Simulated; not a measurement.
# Is this Li2C3 structure a true minimum?

These are results of DFT PBE, scalar-relativistic, plane waves, PAW, not measurements. Cutoff 420 eV; k points 18×18×6 on the computed 5-atom cell (Γ-centred); Gaussian smearing, width 0.10 eV; no spin polarisation.

The cell below (5 atoms, P-3m1 (No. 164)) is relaxed within its symmetry. It is a trial structure, and others of Li2C3 can lie lower.

```
CELL_PARAMETERS angstrom
2.53723 0.00000 0.00000
-1.26861 2.19730 0.00000
0.00000 0.00000 7.36519
ATOMIC_POSITIONS crystal
Li 0.33333 0.66667 0.19739
Li 0.66667 0.33333 0.80261
C 0.00000 0.00000 0.00000
C 0.33333 0.66667 0.50290
C 0.66667 0.33333 0.49710
```

For the test it was strained at random by about 1.5 %, the atoms were moved at random (σ = 0.10 Å), and all was relaxed without symmetry on a coarse k mesh with 0.1 eV smearing.

The k mesh leaves about 4 meV/atom of noise in metals.

Problem. What happens?

Solution. It returns to P-3m1 (No. 164), within 1 meV/atom of the start's energy. No instability shows in this cell, though one random start can't exclude a very soft mode.

Cost: 3 runs of about 2.8 core-minutes in all, on Arm Neoverse V2 (shared hosts).